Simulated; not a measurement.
**O started in the widest void in rocksalt MgS, 65 atoms, charge −2**

All numbers come from an electronic-structure code (PAW, plane waves, no spin–orbit coupling) at the single k point (¼, ¼, ¼) without its symmetry partners. The atoms were relaxed with PBEsol in a fixed cell; other functionals are single points on those atoms unless said otherwise. The valence top and gap of the host come from its small cell on a dense mesh, with the band extrema sought between the mesh points, lined up by the mean potential, PBEsol gap 2.73 eV, HSE06 gap 3.83 eV. The charge correction uses an assumed dielectric constant of 10.

Cell: a = 10.364 Å, b = 10.364 Å, c = 10.364 Å, α = 90.00°, β = 90.00°, γ = 90.00°.

Nearest atoms after relaxation, from the placed atom (for vacancies from the middle of the vacant sites): Mg at 1.96 Å, Mg at 1.97 Å, Mg at 1.97 Å, Mg at 1.97 Å, S at 2.66 Å, S at 2.67 Å, S at 2.67 Å, S at 2.70 Å.

Chemical potentials μ are those of reference phases of the elements at zero temperature by the same functional (the usual solids, diamond for C, grey Sn, and the molecules H2, N2, O2, F2, Cl2, Br2 and S8).

```tsv
functional	E(defect) − E(host) − Σ nμ + q·E_VBM (eV)	monopole (eV)	alignment (eV)	formation energy at E_F = VBM (eV)	moment (μB)	wall time, shared host
PBEsol	3.23	0.79	-0.23	3.79	0 (no spin)	5.2 s on NVIDIA GB200 (relaxation)
HSE06	4.83	0.79	-0.21	5.41	0 (no spin)	13 s on NVIDIA GB200
```

How does the monopole term follow by hand for this cubic cell?

q²·α·e²/(4πε₀)/(2εL) with the Madelung constant α = 2.837 and e²/4πε₀ = 14.40 eV·Å: 4 × 2.837 × 14.40 / (2 × 10 × 10.364) = 0.79 eV.

HSE06 one-electron levels near the gap (the ten most localised at most), from the host's valence top, not corrected for the charge's images:

| level (eV) | spin | filling | atoms sharing it | element of the atom with most weight |
| --- | --- | --- | --- | --- |
| -0.17 | both | 2.00 | 36.2 | spread |
| -0.17 | both | 2.00 | 36.3 | spread |
| 0.30 | both | 2.00 | 5.1 | S |
| 0.54 | both | 2.00 | 7.0 | S |
| 0.55 | both | 2.00 | 6.9 | S |

All elements are taken at their own reference at once; growth conditions shift these energies, within the limits that competing phases set.

One k point and a cell of this size can leave errors of several tenths of an eV in such numbers.
